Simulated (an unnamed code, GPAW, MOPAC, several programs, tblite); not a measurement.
**Many methods on one cell: PbCl2 (2H monolayer)**

PbCl2 as a 2H monolayer, relaxed with r2SCAN in the unnamed code, was computed with several methods. The sheet's in-plane cell has a = 4.130 Å, b = 4.130 Å (γ = 120.0°), and its outermost atoms lie 3.40 Å apart along the normal. Pb is surrounded by 6 Cl at 2.93 Å; Cl is surrounded by 3 Pb at 2.93 Å. Values at 0 K without nuclear motion; spin polarisation is off, and the phase may be a hypothetical one.

```yaml
crystal:
  lattice:
    - [4.13041, 0.00000, 0.00000]
    - [-2.06520, 3.57704, 0.00000]
    - [0.00000, 0.00000, 30.18270]
  atoms:
    - { symbol: Pb, position: [0.33333, 0.66667, 0.29818] }
    - { symbol: Cl, position: [0.66667, 0.33333, 0.35458] }
    - { symbol: Cl, position: [0.66667, 0.33333, 0.24178] }
```
The sheet repeats along a and b alone.

Gaps and times are for a single point on this cell. Times are rough, from shared hosts (Arm Neoverse V1), and each method has its own mesh and cell size. PM6 (MOPAC), PM7 (MOPAC), GFN1-xTB (tblite), GFN2-xTB (tblite) treat a cluster of cells at its zone centre, which samples few k points: where these miss a band edge, the gap comes out too large for that reason alone. Gaps from k meshes are read at a limited set of points (mesh, symmetry points, PBE's band edges), so each method's own least gap may be somewhat smaller. xTB and the PM methods were fitted mostly to molecules, and can miss a solid's gap by electronvolts. Minimal bases can be far off for gaps. GLLB-SC's gap includes the derivative discontinuity. d marks a direct gap, i an indirect one (no mark: not told apart).

| method | kind | gap (eV) | atoms computed | processor time |
| --- | --- | --- | --- | --- |
| GFN1-xTB (tblite) | tight binding | 4.68 | 27 | – |
| GFN2-xTB (tblite) | tight binding | 4.31 | 27 | – |
| PM7 (MOPAC) | semi-empirical | 8.44 | 27 | – |
| PM6 (MOPAC) | semi-empirical | 5.44 | 27 | – |
| light PBE (260 eV and a coarse mesh) | light plane-wave | 3.50 i | 3 | 4.7 s |
| PBE/single zeta (GPAW) | small basis | 3.32 i | 3 | – |
| PBE | semilocal | 3.48 i | 3 | 23 s |
| r2SCAN | semilocal | 3.78 i | 3 | 58 s |
| GLLB-SC (GPAW) | model potential | 5.76 | 3 | – |

Against r2SCAN (3.78 eV) and with closed or daggered gaps left aside, the nearest gap at the points sampled is that of light PBE (260 eV and a coarse mesh) (-0.28 eV) and the farthest that of PM7 (MOPAC) (+4.66 eV). r2SCAN is only a yardstick of convenience: semilocal gaps usually lie below measured ones, which GLLB-SC and hybrids aim to mend.

Spin-orbit coupling is left out; in compounds of Pb, Bi, Tl or Hg it can lower a gap by up to about 1 eV, split its edges or invert the bands.
